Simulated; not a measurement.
# LaPd3 (AuCu3-type structure)

Level of theory: DFT, PBE, scalar-relativistic, no spin polarisation; plane waves to 420 eV with PAW datasets, Γ-centred 8×8×8 mesh, 0.05 eV Gaussian smearing. The datasets are the program's generated set soft_2.

```cif
data_structure
_symmetry_space_group_name_H-M 'Pm-3m'
_symmetry_Int_Tables_number 221
_cell_length_a 4.2298
_cell_length_b 4.2298
_cell_length_c 4.2298
_cell_angle_alpha 90.000
_cell_angle_beta 90.000
_cell_angle_gamma 90.000
_cell_volume 75.67
loop_
_atom_site_label
_atom_site_type_symbol
_atom_site_symmetry_multiplicity
_atom_site_Wyckoff_symbol
_atom_site_fract_x
_atom_site_fract_y
_atom_site_fract_z
_atom_site_occupancy
La1 La 1 a 0.00000 0.00000 0.00000 1
Pd1 Pd 3 c 0.00000 0.50000 0.50000 1
```

The start was a prototype's sites filled with these elements; the Crystallography Open Database holds the compound in this structure.

Task: Which orbitals carry the states at the Fermi level, and how many states are there?

Result: Within 0.1 eV of it: La 5d 45 %, La 6s 28 %, Pd 4d 21 % (shares among the projected shells). The density of states at the Fermi level is about 1.1 states/eV per cell, averaged over 0.3 eV.

Density of states (tetrahedra, averaged over 0.4 eV; states/eV per cell of 4 atoms; energy in eV from the Fermi level):

| E (eV) | DOS |
| --- | --- |
| -5.25 | 0.1 |
| -4.85 | 0.2 |
| -4.45 | 1.0 |
| -4.05 | 4.4 |
| -3.65 | 9.9 |
| -3.25 | 9.7 |
| -2.85 | 8.5 |
| -2.45 | 7.4 |
| -2.05 | 15.8 |
| -1.65 | 11.2 |
| -1.25 | 6.0 |
| -0.85 | 4.3 |
| -0.45 | 3.2 |
| -0.05 | 1.2 |
| 0.35 | 0.8 |
| 0.75 | 0.5 |
| 1.15 | 0.4 |
| 1.55 | 0.3 |
| 1.95 | 5.0 |
| 2.35 | 6.0 |
| 2.75 | 6.9 |
| 3.15 | 24.5 |
| 3.55 | 8.5 |
| 3.95 | 1.8 |
| 4.35 | 1.1 |
| 4.75 | 0.9 |
| 5.15 | 1.8 |
| 5.55 | 2.1 |
| 5.95 | 1.7 |

The calculation's cell holds 65 valence electrons, an odd number. Without magnetic order each band takes two, so one stays part-filled and the crystal must be a metal. (Only strong correlation, outside this picture, could make a Mott insulator of it.)

Scalar-relativistic only: spin–orbit splittings of the heavy atoms' levels are missing.

Cost: the PBE single point behind this (4 atoms in its input) took 35 s of wall time on 2 threads of Arm Neoverse N1. Command: `dft run input.yaml --threads 2 --pin off --max-ram 2662MiB --backend cpu --events-out ev --progress --plain --runs-dir out`. The host was shared with other jobs. The program was a development build.
